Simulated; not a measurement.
# Ga2AsP (zincblende [001] superlattice): band gap by G0W0 on PBEsol

Aim: the quasiparticle gap of Ga2AsP (zincblende [001] superlattice), starting from PBEsol.

Method: PBEsol, then G0W0 on it, plane waves, PAW.

## 1. The structure

The cell holds 12 atoms: 6 Ga, 3 As and 3 P. Cell: a = 3.926 Å, b = 3.926 Å, c = 16.662 Å, α = 90.0°, β = 90.0°, γ = 90.0°. It derives from GaAs. Regions: GaAs, 6 atoms (3 Ga and 3 As); GaP, 6 atoms (3 Ga and 3 P). The structure's axis is c.

The start is a generated structure, not a measured one.

The logs state that the PAW files were generated under PBE.

## 2. Relaxation

The structure is relaxed first.

This step: DFT, PBEsol, plane waves, PAW; PAW set soft_1.

Contents of input.yaml:

```yaml
crystal:
  lattice:
    - [3.9259275598, 0.0, 0.0]
    - [0.0, 3.9259275598, 0.0]
    - [0.0, 0.0, 16.6618776517]
  atoms:
    - { symbol: Ga, position: [0.0, 0.0, 0.0401422286] }
    - { symbol: As, position: [0.5, 0.0, 0.126524438] }
    - { symbol: Ga, position: [0.5, 0.5, 0.2129066474] }
    - { symbol: As, position: [0.0, 0.5, 0.2992888568] }
    - { symbol: Ga, position: [0.0, 0.0, 0.3856710662] }
    - { symbol: As, position: [0.5, 0.0, 0.4720532756] }
    - { symbol: Ga, position: [0.5, 0.5, 0.558435485] }
    - { symbol: P, position: [0.0, 0.5, 0.6387199423] }
    - { symbol: Ga, position: [0.0, 0.0, 0.7190043996] }
    - { symbol: P, position: [0.5, 0.0, 0.7992888568] }
    - { symbol: Ga, position: [0.5, 0.5, 0.8795733141] }
    - { symbol: P, position: [0.0, 0.5, 0.9598577714] }
kpoints:
  mp_grid: { grid: [6, 6, 2] }
hamiltonian:
  xc: pbesol
  pseudopotentials: { kind: paw, paw: { folder: soft_1 }, xc_functional: pbe }
scf:
  occupations: { method: fermi_dirac, width: 0.02 }
relax:
  f_tol: 0.015
  max_steps: 100
  cell: {}
output:
  write_density: true
  write_potential: true
  elf: true
  volumetric_format: npy
```

The run is started by

```sh
dft run input.yaml --threads 8 --pin off --max-ram 17510MiB --backend cpu --events-out ev --progress --plain --runs-dir out
```

Numbers of over 12 decimals in the logs are rounded to 6 here.

What it wrote:

```text
Engine: dft, aarch64-unknown-linux-gnu
Pseudopotentials: kind: paw
Pseudopotential: Ga, paw, valence charge 13, recommended cutoff 420 eV (normal), soft_1/Ga.paw
Pseudopotential: As, paw, valence charge 15, recommended cutoff 420 eV (normal), soft_1/As.paw
Pseudopotential: P, paw, valence charge 5, recommended cutoff 420 eV (normal), soft_1/P.paw
Functional definition: PBEsol
  exchange = pbesol_x
  correlation = pbesol_c
Crystal: 12 atoms, lattice volume = 256.808 Å³
Basis set: ecut = 420 eV, 5095 PW (Γ), exchange–correlation on 54×54×240 points (8 copies of the dense FFT grid, shifted against one another)
Bands: 83, of which v1, the nominal top of the filled ones, is band 69 counted from 1 (68 counted from 0)
Symmetry: 8 space group operations
Space group: P-4m2 (ITA 115), of the structure as read, at distance tolerance 6.4e-5 Å
k-points: 20 of 72
Non-local potential: Ga, projectors of the file, l = 0: 2, l = 1: 2, l = 2: 3, l = 3: 1
Non-local potential: As, projectors of the file, l = 0: 2, l = 1: 2, l = 2: 3, l = 3: 1
Non-local potential: P, projectors of the file, l = 0: 2, l = 1: 2, l = 2: 1
PAW form: soft (Blöchl's): semilocal exchange-correlation on the pseudo side does not see the compensation charge
PAW frozen core: Ga, regenerated for the run's functional, and the local potential with it (the file was generated under x = pbe(κ = 0.804, μ = 0.219515), c = pbe(β = 0.066725))
PAW frozen core: As, regenerated for the run's functional, and the local potential with it (the file was generated under x = pbe(κ = 0.804, μ = 0.219515), c = pbe(β = 0.066725))
PAW frozen core: P, regenerated for the run's functional, and the local potential with it (the file was generated under x = pbe(κ = 0.804, μ = 0.219515), c = pbe(β = 0.066725))
PAW one-centre angular grid: Ga, 590 points (default); XC on 64 Gauss nodes
PAW one-centre angular grid: As, 590 points (default); XC on 64 Gauss nodes
PAW one-centre angular grid: P, 110 points (default); XC on 64 Gauss nodes
Initial density: superposition of atomic densities (chi_scale 0.1, normalization cell, long waves kept (reshape's long-wave potential 0.73 eV rms))
Initial wavefunctions: pseudopotential atomic-orbital guess
Functional: x = pbesol(κ = 0.804, μ = 0.123457), c = pbesol(β = 0.046)
SCF iter   1: F=—  HF=-39124.027293 eV  |F-HF|=—  |Δ(HF+E_count)|=         —  Δρ=4.48e-2  dr2=7.77e0  ethr=3.10e-3  ⟨swp⟩=7.0  Hψ=6692  notcnv=0  defer=5
preconditioner: auto → Resta (q_TF=auto, 2.460 Å⁻¹)  ε∞=3.9  [insulator: Δε(μ)=0.098 eV  Ē_g=14.054 eV  σ=0.020 eV  W_gap=0.84  n_scr=68 (ndim 8)  ℏωp=24.1 eV  f_vac=0.000  D(μ)=0.50/eV (n_scr^D=2)  ε∞_Penn≈3.9]
SCF iter   2: F=—  HF=-39123.061684 eV  |F-HF|=—  |Δ(HF+E_count)|=   9.66e-1  Δρ=2.55e-2  dr2=2.06e0  ethr=3.10e-3  ⟨swp⟩=2.0  Hψ=2042  notcnv=0  defer=154
SCF iter   3: F=—  HF=-39122.664541 eV  |F-HF|=—  |Δ(HF+E_count)|=   3.97e-1  Δρ=3.25e-3  dr2=4.15e-2  ethr=1.49e-3  ⟨swp⟩=2.7  Hψ=2087  notcnv=0  defer=154
SCF iter   4: F=—  HF=-39122.669036 eV  |F-HF|=—  |Δ(HF+E_count)|=   4.49e-3  Δρ=1.98e-3  dr2=8.02e-3  ethr=3.01e-5  ⟨swp⟩=3.1  Hψ=3425  notcnv=0  defer=162
SCF iter   5: F=—  HF=-39122.663833 eV  |F-HF|=—  |Δ(HF+E_count)|=   5.20e-3  Δρ=8.23e-4  dr2=1.61e-3  ethr=5.82e-6  ⟨swp⟩=2.0  Hψ=2996  notcnv=0  defer=162
SCF iter   6: F=—  HF=-39122.664784 eV  |F-HF|=—  |Δ(HF+E_count)|=   9.51e-4  Δρ=2.67e-4  dr2=1.74e-4  ethr=1.17e-6  ⟨swp⟩=2.0  Hψ=2989  notcnv=0  defer=162
SCF iter   7: F=—  HF=-39122.664735 eV  |F-HF|=—  |Δ(HF+E_count)|=   4.90e-5  Δρ=6.83e-5  dr2=1.02e-5  ethr=1.26e-7  ⟨swp⟩=2.0  Hψ=2878  notcnv=0  defer=162
SCF iter   8: F=—  HF=-39122.664804 eV  |F-HF|=—  |Δ(HF+E_count)|=   6.95e-5  Δρ=2.47e-5  dr2=1.21e-6  ethr=7.41e-9  ⟨swp⟩=2.0  Hψ=2618  notcnv=0  defer=162
SCF iter   9: F=—  HF=-39122.664806 eV  |F-HF|=—  |Δ(HF+E_count)|=   2.14e-6  Δρ=5.94e-6  dr2=1.18e-7  ethr=8.78e-10  ⟨swp⟩=2.0  Hψ=2578  notcnv=0  defer=162
SCF iter  10: F=-39122.664806 eV  HF=-39122.664806 eV  |F-HF|=6.25e-8  |Δ(HF+E_count)|=   2.95e-8  Δρ=4.41e-6  dr2=2.70e-8  ethr=7.25e-11  ⟨swp⟩=9.5  Hψ=11748  notcnv=0
SCF 1 converged in 10 iterations: F = -39122.664806 eV  dr2 = 2.70e-8
  greatest PAW one-centre occupation: 0.999 electrons in one spin orbital (limit 2), on the As atom at site 3 (counted from 0), in its partial waves of l = 2
relax step   1: F+E_penalty+E_count = -39122.66480615 eV  Δ(F+E_penalty+E_count) = +0.000e0 eV  max|allowed force component| = 1.532e-2 eV/Å  Δτ_max = 0.0000 Å  P = -0.199 GPa  Ω = 256.808 Å³  (10 SCF iters, dr2 threshold 1.00e-7 eV, accepted)
[...]
relax step   2: F+E_penalty+E_count = -39122.66558700 eV  Δ(F+E_penalty+E_count) = -7.808e-4 eV  max|allowed force component| = 5.433e-3 eV/Å  Δτ_max = 0.0011 Å  P = -0.038 GPa  Ω = 256.265 Å³  energy of the carried Pulay correction = +8.820e-5 eV  (4 SCF iters, dr2 threshold 2.65e-7 eV, accepted)
[...]
relax step   3: F+E_penalty+E_count = -39122.66565968 eV  Δ(F+E_penalty+E_count) = -7.268e-5 eV  max|allowed force component| = 8.814e-4 eV/Å  Δτ_max = 0.0007 Å  P = -0.002 GPa  Ω = 256.147 Å³  energy of the carried Pulay correction = +1.073e-4 eV  (5 SCF iters, dr2 threshold 9.02e-9 eV, accepted)
[...]
relax step   4: F+E_penalty+E_count = -39122.66554661 eV  Δ(F+E_penalty+E_count) = +1.131e-4 eV  max|allowed force component| = 8.747e-4 eV/Å  Δτ_max = 0.0000 Å  P = -0.002 GPa  Ω = 256.147 Å³  stress off target by 2.95e-3 GPa  SCF on the basis re-selected at this cell (its energy is not comparable with the rows above)  (5 SCF iters)
basis re-selected at this cell: Δ(F+E_penalty+E_count) = +1.131e-4 eV, ΔP = -0.000 GPa vs the last step (what re-selecting the basis moved, of the pressure what is left beyond the Pulay correction that the steps carried, after the strain that the cell walked since its last selection, with what the two solves' SCF thresholds leave and, on support functions, any second-order correction that the steps lacked; it is no m [...]
SCF converged after 5 iterations
Free energy (F): -39122.665547 eV
Harris-Foulkes:  -39122.665547 eV  (|F-HF|=2.18e-11)
Internal energy: -39122.665547 eV  (E = F + TS)
E sigma→0 (E₀):  -39122.665547 eV
Fermi energy:    8.022491 eV
--- Per-component energies (eV) ---
  E_band       = -1151.831547
  E_kinetic    = 1171.875169
  E_local      = -18778.068002  (includes V_loc(G=0)·N_el)
  E_nonlocal   = -1629.821773
  E_hartree    = 10816.805136
  E_xc         = -804.117332
  E_vxc        = -741.711374  (∫ρ·V_xc dr)
  E_paw        = -19256.755852  (= ΣΔE_a)
  E_vpaw       = -2807.714341  (= ΣTr[D̂ρ^β])
  E_aug_tail   = -0.001211  (compensation charges beyond the density's cutoff)
  E_ewald      = -10650.797134
  E_core_change = 8.215454  (= ΣΔE_core)
  E_smearing   = -0.000000  (= −TS)
  E_closure    = 0.000000  (closes the sum)
  Σ components = -39122.665547   (vs F -39122.665547, Δ=0.00e0)
--- Forces (eV/Å), atoms counted from 1 ---
  atom   1  Ga    -0.00000000    -0.00000000    -0.00028549
  atom   2  As    -0.00000000     0.00000000     0.00048851
  atom   3  Ga    -0.00000000    -0.00000000     0.00006000
  atom   4  As    -0.00000000     0.00000000     0.00000000
  atom   5  Ga    -0.00000000    -0.00000000    -0.00006000
  atom   6  As    -0.00000000     0.00000000    -0.00048851
  atom   7  Ga    -0.00000000    -0.00000000     0.00028549
  atom   8  P     -0.00000000    -0.00000000    -0.00087466
  atom   9  Ga    -0.00000000     0.00000000     0.00008566
  atom  10  P     -0.00000000    -0.00000000     0.00000000
  atom  11  Ga    -0.00000000     0.00000000    -0.00008566
  atom  12  P     -0.00000000     0.00000000     0.00087466
  max |Σ_I F_I| component: 3.02e-16 eV/Å
--- Stress (GPa, compression-positive) ---
       -0.002949       0.000000      -0.000000
        0.000000      -0.002949       0.000000
       -0.000000       0.000000      -0.000790
  P = ⅓ Tr σ = -0.0022 GPa (-0.022 kbar)
--- Band table (eV; the first three rows and the last of 20) ---
  k-point 0: bands = [... 65 lower, 6.4765, 7.4453, 7.5019, 7.5019, 8.5284, 8.7451, 8.7579, 9.0288, ... 10 higher]
  k-point 1: bands = [... 65 lower, 6.9745, 6.9745, 7.2969, 7.2969, 8.6917, 8.7396, 9.2720, 9.3769, ... 10 higher]
  k-point 2: bands = [... 65 lower, 6.5792, 6.5966, 6.7616, 7.4017, 9.0496, 9.5106, 9.6473, 9.7067, ... 10 higher]
  k-point 19: bands = [... 65 lower, 4.5234, 4.5507, 4.5583, 4.5840, 9.3522, 9.3546, 9.4810, 9.5029, ... 10 higher]
--- Relaxed structure (3 steps of the walk, 3 accepted, 1 SCFs on fresh bases) ---
  F+E_penalty+E_count = -39122.66554661 eV   max|allowed force component| = 8.747e-4 eV/Å   (the final SCF, on the basis selected at the relaxed cell)
  cell:  # Å, volume = 256.1469 Å³
    - [3.926322, 0.0, 0]
    - [0.0, 3.926322, 0.0]
    - [0, 0.0, 16.615641]
  atoms:
    - { symbol: Ga, position: [0, 0.0, 0.040071] }
    - { symbol: As, position: [0.5, 0.0, 0.126514] }
    - { symbol: Ga, position: [0.5, 0.5, 0.212831] }
    - { symbol: As, position: [0, 0.5, 0.299289] }
    - { symbol: Ga, position: [0, 0.0, 0.385747] }
    - { symbol: As, position: [0.5, 0.0, 0.472063] }
    - { symbol: Ga, position: [0.5, 0.5, 0.558506] }
    - { symbol: P, position: [0, 0.5, 0.638746] }
    - { symbol: Ga, position: [0, 0.0, 0.719085] }
    - { symbol: P, position: [0.5, 0.0, 0.799289] }
    - { symbol: Ga, position: [0.5, 0.5, 0.879493] }
    - { symbol: P, position: [0, 0.5, 0.959831] }
```

It took 20 s on 8 threads of Arm Neoverse V2, shared host; peak memory 1.3 GiB; 2.6 min of CPU time.

The steps of the relaxation:

```tsv
step	energy less that of the first step (eV)	largest force component (eV/Å)	pressure (GPa)	volume (Å³)
1	0.0000	0.0153	-0.20	256.81
2	-0.0008	0.0054	-0.04	256.26
3	-0.0009	0.0009	0.00	256.15
4*	-0.0007	0.0009	0.00	256.15
```

Relaxation steps marked * repeat the geometry before them on a plane-wave basis chosen anew for their cell, so energy and pressure can jump there.

The run keeps the 8 symmetry operations that it works with, so distortions that break them were not tested.

```tsv
cell as run	before	after	change
a (Å)	3.926	3.926	+0.0 %
b (Å)	3.926	3.926	+0.0 %
c (Å)	16.662	16.616	-0.3 %
volume (Å³/atom)	21.40	21.35	-0.3 %
```

## 3. Bands along the symmetry lines

Levels along a band path and on the mesh show where this functional puts the band edges.

Contents of input.yaml:

```yaml
crystal:
  lattice:
    - [3.9263224714, 0.0, 0.0]
    - [0.0, 3.9263224714, 0.0]
    - [0.0, 0.0, 16.615640584]
  atoms:
    - { symbol: Ga, position: [0.0, 0.0, 0.040071429] }
    - { symbol: As, position: [0.5, 0.0, 0.1265144175] }
    - { symbol: Ga, position: [0.5, 0.5, 0.2128309859] }
    - { symbol: As, position: [0.0, 0.5, 0.2992888568] }
    - { symbol: Ga, position: [0.0, 0.0, 0.3857467277] }
    - { symbol: As, position: [0.5, 0.0, 0.4720632962] }
    - { symbol: Ga, position: [0.5, 0.5, 0.5585062846] }
    - { symbol: P, position: [0.0, 0.5, 0.6387463484] }
    - { symbol: Ga, position: [0.0, 0.0, 0.7190849933] }
    - { symbol: P, position: [0.5, 0.0, 0.7992888568] }
    - { symbol: Ga, position: [0.5, 0.5, 0.8794927203] }
    - { symbol: P, position: [0.0, 0.5, 0.9598313652] }
kpoints:
  mp_grid: { grid: [6, 6, 2] }
  band_path:
    path:
      - [[0.0, 0.0, 0.0], [0.0, 0.5, 0.0], [0.5, 0.5, 0.0], [0.0, 0.0, 0.0], [0.0, 0.0, 0.5], [0.0, 0.5, 0.5], [0.5, 0.5, 0.5], [0.0, 0.0, 0.5]]
      - [[0.0, 0.5, 0.0], [0.0, 0.5, 0.5]]
      - [[0.5, 0.5, 0.0], [0.5, 0.5, 0.5]]
    npoints: 10
hamiltonian:
  xc: pbesol
  pseudopotentials: { kind: paw, paw: { folder: soft_1 }, xc_functional: pbe }
scf:
  occupations: { method: fermi_dirac, width: 0.02 }
  n_extra_bands: 8
output:
  eigenvalues: true
  forces: true
  stress: true
  write_density: true
  write_potential: true
  elf: true
  volumetric_format: npy
```

What it wrote:

```text
[...]
Crystal: 12 atoms, lattice volume = 256.147 Å³
Basis set: ecut = 420 eV, 5071 PW (Γ), exchange–correlation on 54×54×240 points (8 copies of the dense FFT grid, shifted against one another)
Bands: 77, of which v1, the nominal top of the filled ones, is band 69 counted from 1 (68 counted from 0)
Symmetry: 8 space group operations
[...]
k-points: 20 of 72
[...]
SCF iter   1: F=—  HF=-39124.027119 eV  |F-HF|=—  |Δ(HF+E_count)|=         —  Δρ=4.49e-2  dr2=7.75e0  ethr=3.10e-3  ⟨swp⟩=6.9  Hψ=6085  notcnv=0
[...]
SCF iter  10: F=-39122.665547 eV  HF=-39122.665547 eV  |F-HF|=3.71e-8  |Δ(HF+E_count)|=   1.85e-7  Δρ=2.63e-6  dr2=2.54e-8  ethr=7.25e-11  ⟨swp⟩=18.2  Hψ=14181  notcnv=0
SCF 1 converged in 10 iterations: F = -39122.665547 eV  dr2 = 2.54e-8
[...]
NSCF: frozen V_eff on 93 k-points
SCF converged after 10 iterations
Free energy (F): -39122.665547 eV
[...]
Internal energy: -39122.665547 eV  (E = F + TS)
E sigma→0 (E₀):  -39122.665547 eV
Fermi energy:    8.022487 eV
[...]
--- Forces (eV/Å), atoms counted from 1 ---
  atom   1  Ga     0.00000000     0.00000000    -0.00028430
  atom   2  As     0.00000000     0.00000000     0.00047743
  atom   3  Ga    -0.00000000     0.00000000     0.00005595
  atom   4  As     0.00000000     0.00000000     0.00000000
  atom   5  Ga    -0.00000000     0.00000000    -0.00005595
  atom   6  As     0.00000000     0.00000000    -0.00047743
  atom   7  Ga     0.00000000     0.00000000     0.00028430
  atom   8  P     -0.00000000     0.00000000    -0.00088715
  atom   9  Ga     0.00000000     0.00000000     0.00008711
  atom  10  P     -0.00000000     0.00000000     0.00000000
  atom  11  Ga     0.00000000     0.00000000    -0.00008711
  atom  12  P      0.00000000     0.00000000     0.00088715
  max |Σ_I F_I| component: 9.18e-27 eV/Å
--- Stress (GPa, compression-positive) ---
       -0.002958       0.000000       0.000000
        0.000000      -0.002958       0.000000
        0.000000       0.000000      -0.000799
  P = ⅓ Tr σ = -0.0022 GPa (-0.022 kbar)
--- Band table (eV; the first three rows and the last of 20) ---
  k-point 0: bands = [... 65 lower, 6.4765, 7.4452, 7.5019, 7.5019, 8.5284, 8.7452, 8.7578, 9.0288, ... 4 higher]
  k-point 1: bands = [... 65 lower, 6.9745, 6.9745, 7.2968, 7.2968, 8.6917, 8.7396, 9.2720, 9.3769, ... 4 higher]
  k-point 2: bands = [... 65 lower, 6.5792, 6.5966, 6.7616, 7.4017, 9.0496, 9.5106, 9.6473, 9.7067, ... 4 higher]
  k-point 19: bands = [... 65 lower, 4.5234, 4.5507, 4.5583, 4.5840, 9.3521, 9.3546, 9.4810, 9.5029, ... 4 higher]
```

Wall time 20 s (8 threads); peak memory 1.9 GiB.

In the SCF lines HF is the Harris–Foulkes energy and dr2 the Hartree energy of the density residual, in eV; the loop may stop once dr2 is under the threshold and the program's other checks hold. Hψ counts applications of the Hamiltonian.

This step gave:

```yaml
pressure: -0.002239 GPa
filled_bands: 69
gap: 1.026 eV
valence_top_at: Γ
conduction_bottom_at: Γ
least_direct_gap: 1.026 eV
```

Over mesh and path the gap is 1.026 eV, direct, at k = Γ.

Electronic bands along the path, in eV, zero at the top of the highest nominally filled band:

```tsv
point	band 66	band 67	band 68	band 69	band 70	band 71	band 72	band 73
Γ	-1.03	-0.06	0.00	0.00	1.03	1.24	1.26	1.53
halfway	-0.91	-0.86	-0.86	-0.24	1.73	1.75	1.80	2.34
X	-1.52	-0.96	-0.93	-0.93	1.73	1.76	1.81	1.84
halfway	-2.07	-2.04	-2.00	-1.98	2.28	2.34	2.52	2.57
M	-2.79	-2.75	-2.75	-2.71	1.30	1.47	1.61	1.61
halfway	-1.76	-1.74	-1.22	-1.20	1.95	2.97	3.02	3.18
Γ	-1.03	-0.06	0.00	0.00	1.03	1.24	1.26	1.53
halfway	-0.73	-0.44	-0.08	-0.08	1.21	1.25	1.40	1.62
Z	-0.53	-0.53	-0.21	-0.21	1.19	1.24	1.77	1.88
halfway	-0.94	-0.90	-0.66	-0.31	1.80	1.86	1.96	2.14
R	-1.18	-0.97	-0.93	-0.92	1.18	1.19	2.43	2.54
halfway	-2.25	-2.19	-2.01	-2.01	2.14	2.16	2.21	2.23
A	-2.98	-2.95	-2.94	-2.92	1.85	1.85	1.98	2.00
halfway	-1.55	-1.54	-1.29	-1.24	2.52	2.53	2.78	2.83
Z	-0.53	-0.53	-0.21	-0.21	1.19	1.24	1.77	1.88
jump to X	-1.52	-0.96	-0.93	-0.93	1.73	1.76	1.81	1.84
halfway	-1.38	-0.96	-0.93	-0.93	1.37	1.37	2.19	2.26
R	-1.18	-0.97	-0.93	-0.92	1.18	1.19	2.43	2.54
jump to M	-2.79	-2.75	-2.75	-2.71	1.30	1.47	1.61	1.61
halfway	-2.84	-2.82	-2.82	-2.77	1.44	1.61	1.75	1.75
A	-2.98	-2.95	-2.94	-2.92	1.85	1.85	1.98	2.00
```

Electrostatic potential energy in the ca plane at fractional y = 0.000, with atoms of Ga and As and P within 0.2 Å of it. With pseudopotentials it is smooth inside the atoms' cores, unlike the true potential.

Ten even steps from '0' (-12 eV) to '9' (38 eV), each cell a mean:
```
49942344444444238952344444443249932444444442
23323334444444322322334444444323323344444443
32231112444444433232112344444432221123444444
44311320244444444320330244444444310001344444
44313981244444444412892134444444300000344444
44312751244444444421671144444444300001344444
43320001344444443331000344444443320002444444
22222223444444432222223444444322223334444443
26622344444444325732344444444236622444444442
59952344444444249972344444443269942444444442
```
Columns run along c (16.6 Å; values clipped at the 3rd and 97th percentile), rows up along a (3.9 Å). Atoms in or near the plane, at fractional coordinates: Ga at (0.04, 0.00), As at (0.13, 0.50), Ga at (0.39, 0.00), As at (0.47, 0.50), Ga at (0.72, 0.00), P at (0.80, 0.50).

Valence density in the ca plane at fractional y = 0.000, with atoms of Ga and As and P within 0.2 Å of it. It is the smooth field of the valence electrons, not physical close to the nuclei.

Ten steps, logarithmic in the rise over the least value, from '0' (0 e/Å³) to '9' (33 e/Å³), each cell a mean:
```
48841000000000137852100000000148831000000001
13321100000000012321110000000013321100000000
01112221000000001112221000000001122211000000
00123652100000000113663100000000122221100000
00126994100000000025995200000000121012100000
00125884100000000114884100000000122122100000
00112331100000000112332100000000122221000000
11211110000000011211111000000011221110000000
25531100000000125631100000000135521000000001
49951000000000148962000000000159941000000001
```
Columns run along c (16.6 Å), rows up along a (3.9 Å). Atoms in or near the plane, at fractional coordinates: Ga at (0.04, 0.00), As at (0.13, 0.50), Ga at (0.39, 0.00), As at (0.47, 0.50), Ga at (0.72, 0.00), P at (0.80, 0.50).

(Continued in part 2 of 2.)

[Paths, hosts, dates, memory and timing lines, banners, echoed tables and standing remarks are left out of the program output.]

[Logs are printed without paths, hosts, clocks, repeated set-up lines and the standing remarks that a program may print on its own settings, such as how far it seeks lower states.]

[Runs of the session that timed out or met a known fault of the program may be left out.]

[Cells called generated may have been cut or substituted from an entry of the Crystallography Open Database or the Materials Project.]

[Hosts, paths, dates, database ids (printed as entryN), source tags and the programs' standing remarks are cut or masked in the printed files.]

[Where an RPA ε∞ is given, it is that of the G0W0 mesh and is not shown converged in it. Names of k-points follow the symmetry that the program found, which can be lower than the space group named. Band edges on a path are those of the sampled points; other points can move an edge, and change direct to indirect where valleys lie close.]

[Hybrid gaps are those of their k-mesh and are not shown converged in it.]
